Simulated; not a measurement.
## Ca: settings compared

The input file (plane waves):

```yaml
crystal:
  lattice:
    - [0.0, 2.871745, 2.871745]
    - [2.871745, 0.0, 2.871745]
    - [2.871745, 2.871745, 0.0]
  atoms:
    - { symbol: Ca, position: [0.0, 0.0, 0.0] }
  symmetry: { tolerance: 0.0003 }
kpoints:
  mp_grid: { grid: [5, 5, 5], shift: [0, 0, 0] }
magnetization:
  spin_polarized: false
scf:
  occupations: { method: fermi_dirac }
hamiltonian:
  pseudopotentials: { kind: paw }
  xc: pbesol
basis:
  ecutwfc: 420
output:
  forces: true
  stress: true
  eigenvalues: true
relax:
  max_steps: 40
  cell: {}
```

The command:

```bash
dft run input.yaml --threads 1 --pin off --max-ram 2560MiB --backend cpu --events-out ev --progress --plain --runs-dir out
```

Origin of the cell: a known structure type with other elements, at an estimated volume, so it need not be a known compound.

The smearing width isn't typed, so it takes its default of 0.1 eV.

Output of this run (shortened):

```
SCF iter   1: F=—  HF=-1793.698265 eV  Δρ=1.88e-3  dr2=1.44e-3
SCF iter   2: F=—  HF=-1793.698092 eV  Δρ=8.21e-4  dr2=2.55e-4
SCF iter   3: F=—  HF=-1793.698012 eV  Δρ=1.36e-4  dr2=6.13e-6
SCF iter   4: F=—  HF=-1793.698012 eV  Δρ=3.21e-5  dr2=8.83e-7
SCF iter   5: F=-1793.698012 eV  HF=-1793.698012 eV  Δρ=8.52e-6  dr2=8.01e-8
SCF iter   6: F=-1793.698012 eV  HF=-1793.698012 eV  Δρ=1.39e-7  dr2=1.85e-11
relax step   1: F+E_penalty+E_count = -1793.698012 eV  Δ(F+E_penalty+E_count) = +0.000e0 eV  max|allowed force component| = 0.000e0 eV/Å  Δτ_max = 0.0000 Å  P = -2.126 GPa  Ω = 47.366 Å³  (6 […]
relax step   2: F+E_penalty+E_count = -1793.727751 eV  Δ(F+E_penalty+E_count) = -2.974e-2 eV  max|allowed force component| = 0.000e0 eV/Å  Δτ_max = 0.0000 Å  P = -1.489 GPa  Ω = 44.753 Å³  en […]
relax step   3: F+E_penalty+E_count = -1793.747935 eV  Δ(F+E_penalty+E_count) = -2.018e-2 eV  max|allowed force component| = 0.000e0 eV/Å  Δτ_max = 0.0000 Å  P = +0.391 GPa  Ω = 39.648 Å³  en […]
relax step   4: F+E_penalty+E_count = -1793.748948 eV  Δ(F+E_penalty+E_count) = -1.014e-3 eV  max|allowed force component| = 0.000e0 eV/Å  Δτ_max = 0.0000 Å  P = -0.045 GPa  Ω = 40.611 Å³  en […]
relax step   5: F+E_penalty+E_count = -1793.748920 eV  Δ(F+E_penalty+E_count) = +2.788e-5 eV  max|allowed force component| = 0.000e0 eV/Å  Δτ_max = 0.0000 Å  P = -0.045 GPa  Ω = 40.611 Å³  stress off target by 4.50e-2 GPa […]
SCF 5 converged in 4 iterations: F = -1793.748920 eV  dr2 = 6.40e-12
basis re-selected at this cell: Δ(F+E_penalty+E_count) = +2.788e-5 eV, ΔP = -0.000 GPa vs the last step (what re-selecting the basis moved, of the pressure what is left beyond the Pulay corre […]
SCF converged after 4 iterations
Free energy (F): -1793.748920 eV
Harris-Foulkes:  -1793.748920 eV  (|F-HF|=1.23e-11)
Internal energy: -1793.712656 eV  (E = F + TS)
E sigma→0 (E₀):  -1793.730788 eV
Entropy (-TS):   -0.036264 eV (-36.264 meV/atom)
Fermi energy:    5.090191 eV
--- Per-component energies (eV) ---
  E_band       = -171.481265
  E_kinetic    = 275.593290
  E_local      = -837.565142  (includes V_loc(G=0)·N_el)
  E_nonlocal   = 64.744626
  E_hartree    = 279.426798
  E_xc         = -134.316133
  E_vxc        = -168.291605  (∫ρ·V_xc dr)
  E_paw        = -836.726415  (= ΣΔE_a)
  E_vpaw       = -64.816041  (= ΣTr[D̂ρ^β])
  E_aug_tail   = -0.000006  (compensation charges beyond the density's cutoff)
  E_ewald      = -604.988468
  E_core_change = 0.118794  (= ΣΔE_core)
  E_smearing   = -0.036264  (= −TS)
  Σ components = -1793.748920   (vs F -1793.748920, Δ=0.00e0)
--- Forces (eV/Å), atoms counted from 1 ---
  atom   1  Ca     0.000000     0.000000     0.000000
  max |Σ_I F_I| component: 0.0 eV/Å
--- Stress (GPa, compression-positive) ---
       -0.044968       0.000000      -0.000000
        0.000000      -0.044968       0.000000
        0.000000       0.000000      -0.044968
  P = ⅓ Tr σ = -0.0450 GPa (-0.450 kbar)
--- Relaxed structure (4 steps of the walk, 4 accepted, 1 SCFs on fresh bases) ---
  F+E_penalty+E_count = -1793.748920 eV   max|allowed force component| = 0.000e0 eV/Å   (the final SCF, on the basis selected at the relaxed cell)
  cell:  # Å, volume = 40.6109 Å³
    - [0.0, 2.728167, 2.728167]
    - [2.728167, 0.0, 2.728167]
    - [2.728167, 2.728167, 0.0]
  atoms:
    - { symbol: Ca, position: [0.0, 0.0, 0.0] }
```

The same input was run again with these changes:

1. `hamiltonian.pseudopotentials` { kind: paw } → { kind: paw, source: jth }
2. `accuracy` default → low; `basis.ecutrho_ratio` default → 9
3. `scf.mixing.algorithm` default → msr1; `scf.mixing.beta` default → 0.7; `scf.mixing.ndim` default → 4
4. `scf.initial_density.chi_scale` default → 0.0

```json
{"run": "base", "end": "converged", "SCF iterations": "23", "volume (Å³/atom)": "40.61", "max force component (eV/Å)": "0.000", "moment (μB)": "–", "ΔE(σ→0) (meV/atom)": "0"}
{"run": "1", "end": "input refused", "SCF iterations": "0", "volume (Å³/atom)": "–", "max force component (eV/Å)": "–", "moment (μB)": "–", "ΔE(σ→0) (meV/atom)": "–"}
{"run": "2", "end": "converged", "SCF iterations": "23", "volume (Å³/atom)": "40.61", "max force component (eV/Å)": "0.000", "moment (μB)": "–", "ΔE(σ→0) (meV/atom)": "0.00"}
{"run": "3", "end": "converged", "SCF iterations": "24", "volume (Å³/atom)": "40.61", "max force component (eV/Å)": "0.000", "moment (μB)": "–", "ΔE(σ→0) (meV/atom)": "0.00"}
{"run": "4", "end": "converged", "SCF iterations": "22", "volume (Å³/atom)": "40.61", "max force component (eV/Å)": "0.000", "moment (μB)": "–", "ΔE(σ→0) (meV/atom)": "0.00"}
```

Energies are compared only where functional, datasets, charge and starting cell are the same.

Caveats of the base run: the k mesh is coarse if the cell is a metal; the relaxation held the start's symmetry, so the end may be a saddle point.

Time of the base run: 2.1 s of wall time on 1 CPU thread(s) of a shared host, from the program's own first density.
